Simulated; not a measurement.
**Charge transition levels of F started on a N site in β-Si3N4 (first site at 0.700, 0.670, 0.417 in fractions of the cell)**

Supercell of 42 atoms (a = 7.625 Å, b = 7.625 Å, c = 8.731 Å, α = 90.00°, β = 90.00°, γ = 120.00°), the single k point (¼, ¼, ¼) without its symmetry partners, the program with PAW and plane waves, without spin–orbit coupling. Each charge state was relaxed with PBEsol; other functionals are single points on PBEsol atoms; where several starts ran, each row takes the lowest. The valence top and gap of the host come from its small cell on a dense mesh, with the band extrema sought between the mesh points, lined up by the mean potential. Energies hold the monopole and alignment terms (assumed dielectric constant 8) and put the Fermi level at the host's valence top.

PBEsol (host gap 4.19 eV):

| charge | energy less that of q = +2 (eV) | moment (μB) | nearest atoms to the placed atom or the middle of the vacant sites (Å) |
| --- | --- | --- | --- |
| +2 | 0.000 | 0 (no spin) | Si 1.81, Si 1.81, N 2.68, N 2.68 |
| +1 | 1.934 | 1.0 | Si 1.64, Si 2.26, Si 2.45, N 2.50 |
| 0 | 3.314 | 0 (no spin) | Si 1.77, Si 1.78, N 2.25, N 2.41 |
| −1 | 6.172 | 1.0 | Si 1.75, Si 1.93, N 2.30, N 2.32 |

(1) Where do the PBEsol transition levels lie? A level (q/q′) is [E(q′) − E(q)]/(q − q′).

HSE06 (host gap 5.76 eV):

| charge | energy less that of q = +2 (eV) | moment (μB) | nearest atoms to the placed atom or the middle of the vacant sites (Å) |
| --- | --- | --- | --- |
| +2 | 0.000 | 0 (no spin) | Si 1.81, Si 1.81, N 2.68, N 2.68 |
| +1 | 2.844 | 1.0 | Si 1.64, Si 2.26, Si 2.45, N 2.50 |
| 0 | 5.214 | 0 (no spin) | Si 1.78, Si 1.78, N 2.25, N 2.41 |
| −1 | 9.081 | 1.0 | Si 1.75, Si 1.93, N 2.30, N 2.32 |

(2) Where do the HSE06 transition levels lie? A level (q/q′) is [E(q′) − E(q)]/(q − q′).

r²SCAN (host gap 4.98 eV):

| charge | energy less that of q = +2 (eV) | moment (μB) | nearest atoms to the placed atom or the middle of the vacant sites (Å) |
| --- | --- | --- | --- |
| +2 | 0.000 | 0 (no spin) | Si 1.81, Si 1.81, N 2.68, N 2.68 |
| +1 | 2.180 | 1.0 | Si 1.64, Si 2.26, Si 2.45, N 2.50 |
| 0 | 3.973 | 0 (no spin) | Si 1.77, Si 1.78, N 2.25, N 2.41 |
| −1 | 7.112 | 1.0 | Si 1.75, Si 1.93, N 2.30, N 2.32 |

(3) Where do the r²SCAN transition levels lie? A level (q/q′) is [E(q′) − E(q)]/(q − q′).

(4) By HSE06 the formation energies against the elements at the valence top are -2.71 eV (q = +2), 0.14 eV (q = +1), 2.51 eV (q = 0), 6.38 eV (q = −1). Which of these states is stable with the Fermi level 4.32 eV above the valence top?

Each state relaxed from few starts and may have missed a lower structure; the structure can change with the charge, also beyond the atoms listed.

Answers

(1) Among the charges computed, from the valence top: (+2/0) at 1.66 eV; (0/−1) at 2.86 eV. The state +1 is never the lowest among those computed.

(2) Among the charges computed, from the valence top: (+2/0) at 2.61 eV; (0/−1) at 3.87 eV. The state +1 is never the lowest among those computed.

(3) Among the charges computed, from the valence top: (+2/0) at 1.99 eV; (0/−1) at 3.14 eV. The state +1 is never the lowest among those computed.

(4) E(q) + q·E_F gives 5.93 eV (q = +2), 4.46 eV (q = +1), 2.51 eV (q = 0), 2.06 eV (q = −1), so q = −1 (charges beyond the list could lie lower).

All three functionals give the same picture: fluorine on the nitrogen site passes directly from +2 to neutral and then takes up a further electron, with both levels deep in the gap. Fluoride in place of nitride leaves two electrons over, so a double donor is expected, but here these electrons are not released to the conduction band. They probably settle in silicon-centred states left by the lost Si–N bonding.

The skipped +1 state is the mark of negative-U behaviour: the energy gained by pairing the electrons and rearranging the lattice outweighs their repulsion. The geometry fits this, as fluorine sits between two silicon atoms in the +2 and neutral states but binds mainly to one, at 1.64 Å, in the +1 state. The defect is therefore amphoteric, able to trap electrons as well as holes, and among the states computed it offers no route to shallow n-type doping. A triplet neutral state was not tested; were it lower, it would only strengthen the preference for skipping +1.

Timing: 26 of the runs behind this (inputs of 2 to 42 atoms) needed 2.1 to 48 s of wall time each (median 7.7 s), on 2 to 8 threads of AMD EPYC 7R13 or Arm Neoverse V2 (where recorded), plus one NVIDIA GB300 or H100 GPU for 16 of the runs. Of these: PBEsol single point (5 runs, 2 to 42 atoms), 2.1 to 6.9 s each on 7 to 8 threads, plus one NVIDIA GB300 GPU for 2 of the runs; r2SCAN single point (9 runs, 2 to 42 atoms), 2.2 to 15 s each on 2 to 8 threads, plus one NVIDIA GB300 or H100 GPU for 5 of the runs; PBEsol relaxation (3 runs, 42 atoms), 11 to 42 s each on one NVIDIA H100 GPU, with 4 threads; HSE06 single point (8 runs, 2 to 42 atoms), 4.6 to 48 s each on 2 to 8 threads, plus one NVIDIA GB300 or H100 GPU for 5 of the runs. This isn't a like-for-like benchmark. Some machines were shared, so the times are rough. The program was a development build.
